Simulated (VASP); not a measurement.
The system is LaP.

```xyz
2
Lattice="-0.3202 3.1746 3.1746 3.1746 -0.3202 3.1746 3.1746 3.1746 -0.3202" Properties=species:S:1:pos:R:3 pbc="T T T"
La   -0.0697   -0.0697   -0.0697
P     1.5770    1.5770    1.5770
```

The cell was built by a generator and needn't be a form met in nature.

The cell isn't the ideal one: epitaxial_111 strain +5.4%.

Base run:

* Program: VASP 6.6.1
* Functional: HSE06
* Potentials or basis: VASP PAW PBE potentials, release 64 (La, P)
* Cutoff: 520 eV
* k mesh: 4 × 4 × 4
* Occupations: gaussian, width 0.01 eV
* Spin: no spin polarisation

Its results: band gap on the k mesh 2.06 eV, direct; pressure -1.8 GPa; largest force 0.049 eV/Å.

Task: The run is repeated on the same cell with these changes: functional from HSE06 to r2SCAN; k mesh from 4 × 4 × 4 to 6 × 6 × 6. What comes out?

Result: Band gap on the k mesh 1.78 eV, direct; pressure -1.6 GPa; largest force 0.004 eV/Å.

Several settings changed at once, so the effect can't be laid on one alone.

Caveats: the PAW data sets were made with another functional, which shifts forces and pressure a little; spin-orbit coupling is left out, which moves the levels of the heavy elements.

A k mesh can miss the band edges.

Not every run made on this cell is shown here.

Wall-clock times with 2 atoms in the input: r2SCAN single point, 87 s; HSE06 single point, 8.6 min. They ran on one MPI rank of Intel Xeon 6975P-C (Granite Rapids). Launch command: `mpirun -np 1 vasp_std > vasp.out`. Each time covers all that its run computed. The hosts were shared with other jobs, which can slow a run.
